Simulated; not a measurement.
A crystal relaxed with r2SCAN in a PAW code has space group I-42d (No. 122) and a = 4.771 Å, c = 9.365 Å.

| atom | site | x | y | z |
| --- | --- | --- | --- | --- |
| Ga | 4a | 0.0000 | 0.0000 | 0.0000 |
| N | 8d | 0.2137 | 0.2500 | 0.1250 |
| Xx | 4b | 0.5000 | 0.5000 | 0.0000 |

The r2SCAN gap is direct at Γ: 0.77 eV. The HSE06 gap is direct at Γ: 1.50 eV. PBE gives a direct gap of 0.45 eV at Γ. Meshes: r2SCAN 8×8×8, HSE06 4×4×4, PBE 8×8×8. r2SCAN's ε∞ is 7.0 along x and y, 6.9 along z.

Q: Which element is Xx?
A. Al
B. In
C. Tl
D. B

A: B. Xx is In: an ordered 8-atom cell of InGaN2 on the zincblende lattice (I-42d). Around Ga lie 4 N at 1.96 Å; around N lie 2 Ga at 1.96 Å and 2 In at 2.16 Å; around In lie 4 N at 2.16 Å.

The cell comes from a prototype generator: it can be a known phase or a hypothetical one. Spin polarisation is off.

No spin-orbit coupling is included; it can move band edges with weight on the heavy atoms by tenths of an eV.

The meshes of the hybrids are coarse, so their gaps aren't converged to the digits shown.

Timing: 7 timed runs behind this (inputs of 8 atoms) needed 5.7 s to 4.1 min of wall time each (median 29 s), on 4 threads of Intel Xeon 6975P-C (Granite Rapids). The hosts were shared with other jobs. The program was a development build.
